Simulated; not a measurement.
All numbers below come from an electronic-structure code, DFT PBE, scalar-relativistic, plane waves, PAW. All cells share a 420 eV cutoff and Γ-centred k meshes spaced at most about 0.3 Å⁻¹ (about 0.25 or finer for metals, 2π included). No spin polarisation.

These are static total energies at zero pressure.

Two relaxed structures of ScIn₃SbP:

A.

```
Sc In Sb P
1.0
     3.99054    0.00000    0.00000
     0.00000    3.99054    0.00000
     0.00000    0.00000   11.63943
Sc In Sb P
1 3 1 1
Cartesian
  0.0000 0.0000 5.8197
  0.0000 0.0000 8.7161
  0.0000 0.0000 2.9233
  1.9953 1.9953 5.8197
  0.0000 0.0000 0.0000
  1.9953 1.9953 0.0000
```

B.

```
Sc In Sb P
1.0
     5.48736    0.00000    0.00000
     0.00000    5.48736    0.00000
     0.00000    0.00000    5.79237
Sc In Sb P
1 3 1 1
Direct
  0.50000 0.50000 0.00000
  0.00000 0.50000 0.50000
  0.50000 0.00000 0.50000
  0.50000 0.50000 0.50000
  0.00000 0.00000 0.00000
  0.00000 0.00000 0.50000
```

Question: Which arrangement of the elements on these sites is preferred, and by what margin?

Answer: A is lower, by 56 meV/atom. The two share one framework of sites and differ in which element sits where. A has space group P4/mmm (No. 123), 30.9 Å³/atom and no gap on its mesh; B has space group P4/mmm (No. 123), 29.1 Å³/atom and no gap. Counting P or Sb atoms around In and Sc (for each partner element, those within 1.25 times its shortest distance or 1.15 times the sum of covalent radii, where it is the nearest in units of that sum or under 1.3; a plus sign parts groups by distance over the sum of covalent radii; the shortest distance is added where it exceeds 1.18 times the sum of covalent radii; a slash parts the counts of unlike sites), A has Sc 2+8 from 5.8 Å, In 1/8 from 6.5 Å and B has Sc 4 from 3.9 Å, In 2/4 from 3.9 Å. The lower one is the more open, so pressure narrows the difference. Even the lower one lies +0.29 eV/atom against the reference forms of the elements (uncorrected), so neither is stable at this level. In A, Sc has 6 In at 2.82–2.90 Å; In on a site of symmetry 4mm is surrounded by 1 Sc at 2.90 Å and 1 Sb at 2.92 Å; Sb has 4 P at 2.82 Å and 2 In at 2.92 Å; around P lie 4 Sb at 2.82 Å; 1 more site not described. In B, Sc has 2 In at 2.90 Å; around In on a site of symmetry mmm lie 2 In at 2.74 Å and 2 P at 2.74 Å; Sb is surrounded by 2 P at 2.90 Å; P has 4 In at 2.74 Å and 2 Sb at 2.90 Å; 1 more site not described. Both come from invented guesses. The lowest form computed isn't among them: it has space group P4/mmm (No. 123), 29.8 Å³/atom and lies 263 meV/atom below the best shown.

Spin–orbit coupling, which can matter for Sb, is left out. Cells relaxed within their symmetry can be saddle points.
